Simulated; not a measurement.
This run works on a generated trial structure, not on a known crystal.

Input and command of a plane-wave DFT calculation:

```yaml
crystal:
  lattice:
    - [1.54125815, 0.8898458078, 12.4857884891]
    - [-1.54125815, 0.8898458078, 12.4857884891]
    - [0.0, -1.7796916156, 12.4857884891]
  atoms:
    - { symbol: Sc, position: [0.2979801301, 0.2979801301, 0.2979801301] }
    - { symbol: Sc, position: [0.5, 0.5, 0.5] }
    - { symbol: Sc, position: [0.7020198699, 0.7020198699, 0.7020198699] }
    - { symbol: Al, position: [0.899051868, 0.899051868, 0.899051868] }
    - { symbol: Al, position: [0.100948132, 0.100948132, 0.100948132] }
    - { symbol: "N", position: [0.5960542367, 0.5960542367, 0.5960542367] }
    - { symbol: "N", position: [0.2019849251, 0.2019849251, 0.2019849251] }
    - { symbol: "N", position: [0.7980150749, 0.7980150749, 0.7980150749] }
    - { symbol: "N", position: [0.4039457633, 0.4039457633, 0.4039457633] }
    - { symbol: "N", position: [0.0, 0.0, 0.0] }
basis:
  ecutwfc: 420
kpoints:
  mp_grid: { grid: [12, 12, 12] }
hamiltonian:
  xc: pbe
scf:
  occupations: { method: gaussian, width: 0.02 }
output:
  forces: true
  stress: true
  eigenvalues: true
relax:
  adjacent_minimum: "off"
  f_tol: 0.01
  max_steps: 80
  cell: { stress_tol: 0.05 }
```

```bash
dft run input.yaml --threads 4 --pin off --max-ram 8192MiB --backend cpu --events-out ev --progress --plain --runs-dir out
```

Processor: Intel(R) Xeon(R) Processor @ 2.50GHz (Skylake/Cascade Lake), 4 threads, on a host shared with other jobs.

Task: Estimate time, memory and problem size.

Result: About 100 s, peak memory 0.95 GiB. It solves 42 bands at 189 k points (after reduction by symmetry) with about 1997 plane waves (on the last cell), in 22 SCF iterations over 4 ionic steps.
